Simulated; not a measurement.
A generator proposed this cell of SrCaAgC6N6.

Space group F-43m (No. 216). a = 10.792 Å, b = 10.792 Å, c = 10.792 Å, α = 90.00°, β = 90.00°, γ = 90.00°
```
atom  site  symmetry       x       y       z
  Sr    4c      -43m  0.2500  0.2500  0.2500
  Ca    4a      -43m  0.0000  0.0000  0.0000
  Ag    4b      -43m  0.5000  0.0000  0.0000
   C   24f      2.mm  0.1951  0.0000  0.0000
   N   24f      2.mm  0.3036  0.0000  0.0000
```

These are results of an electronic-structure code, DFT PBE, scalar-relativistic, plane waves, PAW, not measurements. Cutoff 420 eV; k points 4×4×4 on the computed 15-atom cell (Γ-centred); Gaussian smearing, width 0.10 eV; collinear spin from starting moments 0.0 0.0 1.0 0.0 0.0 0.0 0.0 0.0 0.0 0.0 0.0 0.0 0.0 0.0 0.0 μB.

The zero of energy is the elements' standard structures at the same level (N₂ as a molecule); no fitted shifts are applied.

**Question.** What does a single point on this coarse mesh give?

**Answer.** The pressure is 13.1 GPa (it wants to expand), the largest force is 3.86 eV/Å, and the energy is +0.76 eV/atom against the elements. The shortest distance is 1.17 Å.

**Question.** How much does it gain on relaxing, and where does it end?

**Answer.** Relaxing gains about 0.32 eV/atom (the start's value is from the coarse mesh, so the gain is rough) in 12 ionic steps and ends at +0.44 eV/atom on the finer mesh. The symmetry stays F-43m (No. 216). The volume per atom grows by 33.9 %, from 20.9 to 28.1 Å³. The shortest distance stays 1.17 Å (C–N). Conventional cell: a = 11.896 Å. Sr has 12 C at 4.23 Å and 12 N at 4.27 Å (long against covalent radii, as for large ions); Ca is surrounded by 6 C at 2.51 Å; Ag is surrounded by 6 N at 2.27 Å; around C lie 1 N at 1.17 Å, 1 Ca at 2.51 Å, 1 Ag at 3.44 Å, 4 C at 3.55 Å, 4 N at 4.12 Å and 2 Sr at 4.23 Å; N is surrounded by 1 C at 1.17 Å, 1 Ag at 2.27 Å, 4 N at 3.20 Å, 1 Ca at 3.68 Å, 4 C at 4.12 Å and 2 Sr at 4.27 Å.

The last run used collinear spin, a 6×6×6 mesh for its 15-atom cell and Gaussian smearing of 0.10 eV. The reference form of C is held partly by dispersion forces, which this level lacks. Another magnetic order may lie lower. The relaxation can't lower the symmetry of the start. A structure relaxed within its symmetry needn't be a true minimum.

Wall-clock times with 15 atoms in the input, where recorded: PBE single point, 42 s; PBE cell relaxation (2 runs), 2.7 to 4.6 min each. They ran on one thread of Intel Xeon at 2.8 GHz (Skylake/Cascade Lake). Launch command: `dft run input.yaml --threads 1 --pin off --max-ram 2560MiB --backend cpu --events-out ev --progress --plain --runs-dir out`. The times give a sense of scale, and aren't a controlled comparison. The hosts were shared, so the times are rough. The program was a development build.
